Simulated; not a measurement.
Wurtzite SrTe (no longer in that coordination), relaxed with r2SCAN, was run under altered settings. All numbers are computed, without spin polarisation but where a row says otherwise.

```yaml
crystal:
  lattice:
    - [5.67712, 0.00000, 0.00000]
    - [-2.83856, 4.91653, 0.00000]
    - [0.00000, 0.00000, 6.64182]
  atoms:
    - { symbol: Sr, position: [0.33333, 0.66667, 0.93750] }
    - { symbol: Sr, position: [0.66667, 0.33333, 0.43750] }
    - { symbol: Te, position: [0.33333, 0.66667, 0.43750] }
    - { symbol: Te, position: [0.66667, 0.33333, 0.93750] }
```

The base run's other keys:
```yaml
kpoints:
  mp_grid: { grid: [3, 3, 2] }
hamiltonian:
  xc: hse06
scf:
  occupations: { method: fixed }
  n_extra_bands: 5
```

It takes 15 iterations with 3623 plane waves at 420 eV and 6 k points, and leaves a mean stress of +0.04 GPa. The gap over this mesh is 2.914 eV. It ran on 4 threads of Arm Neoverse N1, on a shared host.

Outcomes, with energy and stress as changes against the base:
```tsv
setting	outcome	ΔF (meV/atom)	Δ mean stress (GPa)	gap on the mesh (eV)	iterations	wall time
PBE hybrid, exx coeff 0.4, omega 0.1 1/Å	converged	–	-0.2	3.891	17	31 s
PBE hybrid, exx coeff 0.75, omega 0.3 1/Å	converged	–	-0.4	3.956	17	32 s
scf.mixing.beta: 1.0	converged	0.0	0.0	2.914	13	27 s
```
A dash marks a value that wasn't obtained or can't be compared. Stress is positive in compression. The base took 26 s. The base's mesh is coarse for a hybrid, so its own values aren't converged.

- PBE hybrid, exx coeff 0.4, omega 0.1 1/Å. That is 40 % exact exchange, screened with ω = 0.1 1/Å, against HSE06's 25 % screened at 0.208 1/Å. The mean stress moves by -0.2 GPa and the gap on the mesh by +0.977 eV (to 3.891). Totals of different functionals aren't comparable. The program warns that on this mesh the truncation of the exchange isn't bounded, so part of the change can be an error of the mesh.
- PBE hybrid, exx coeff 0.75, omega 0.3 1/Å. That is 75 % exact exchange, screened with ω = 0.3 1/Å, against HSE06's 25 % screened at 0.208 1/Å. The mean stress moves by -0.4 GPa and the gap on the mesh by +1.042 eV (to 3.956). Totals of different functionals aren't comparable.

Within 1 meV an atom, 0.1 GPa and 0.005 eV of the base stay: scf.mixing.beta: 1.0.

No spin-orbit coupling is included; it can move band edges with weight on the heavy atoms by tenths of an eV.

The program warns that its thresholds are loose for a hybrid's stress.

The meshes of the hybrids are coarse, so their gaps aren't converged to the digits shown.
